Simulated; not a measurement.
The calculation used DFT PBE, scalar-relativistic, plane waves, PAW. All cells share a 420 eV cutoff and Γ-centred k meshes spaced about 0.3 Å⁻¹ or finer (0.25 for metals, 2π included). No spin polarisation.

Temperature and zero-point effects are left out.

Two relaxed structures of Li₄GeN₂:

A. Space group Cm (No. 8), monoclinic, a = 10.543 Å, b = 3.232 Å, c = 5.389 Å, β = 114.5°. Around Li on its first site lie 3 N at 2.02–2.06 Å and 3 Li at 2.28–2.38 Å; Li on its second site is surrounded by 3 N at 2.01–2.02 Å, 1 Li at 2.38 Å, 2 Ge at 2.58 Å and 4 Li at 2.62–2.71 Å; around Li on its third site lie 3 N at 2.09–2.18 Å, 2 Li at 2.28 Å, 1 Li at 2.43 Å, 1 Ge at 2.56 Å and 2 Li at 2.71 Å; around Ge lie 1 N at 1.93 Å, 2 N at 2.10 Å and 7 Li at 2.56–2.74 Å; N on its first site is surrounded by 5 Li at 1.99–2.09 Å and 2 Ge at 2.10 Å; 2 more sites not described.

B. Space group Imm2 (No. 44), orthorhombic, a = 3.386 Å, b = 10.014 Å, c = 4.909 Å. Around Li on its first site lie 2 N at 2.07 Å, 3 Li at 2.33–2.36 Å and 1 N at 2.36 Å; around Li on its second site lie 1 N at 1.95 Å, 2 N at 2.06 Å, 3 Li at 2.33–2.36 Å and 2 Ge at 2.62 Å; Ge is surrounded by 2 N at 1.86 Å and 4 Li at 2.62 Å; N has 1 Ge at 1.86 Å, 1 Li at 1.95 Å, 4 Li at 2.06–2.07 Å and 1 Li at 2.36 Å.

Task: Which would you expect to be lower, and how large is the difference?

Result: They are level within the accuracy (6 meV/atom apart, with A the lower in these runs). A has space group Cm (No. 8), 11.9 Å³/atom and a gap of 1.19 eV on its mesh; B has space group Imm2 (No. 44), 11.9 Å³/atom and no gap. Counting Ge or Li atoms around N (for each partner element, those within 1.25 times its shortest distance or 1.15 times the sum of covalent radii, where it is the nearest in units of that sum or under 1.3; a plus sign parts groups by distance over the sum of covalent radii), A has N 7 and B has N 6+1. Both come from trial cells of a structure search.

The k mesh leaves some 4 meV/atom of noise in the energy of each metallic cell. Kohn–Sham gaps at this level usually fall short of measured ones. With atoms moved at random, A and B came back.

Wall-clock times, where recorded: PBE cell relaxation (2 runs, 7 atoms), 68 s to 2.7 min each on one thread; PBE phonon run, 23 min on 3 threads. They ran on Intel Xeon 6975P-C (Granite Rapids). Launch command of the longest: `dft run input.yaml --threads 3 --pin off --max-ram 7680MiB --backend cpu --events-out ev --progress --plain --runs-dir out`. The times give a sense of scale, and aren't a controlled comparison. The hosts were shared, and the program was a development build.
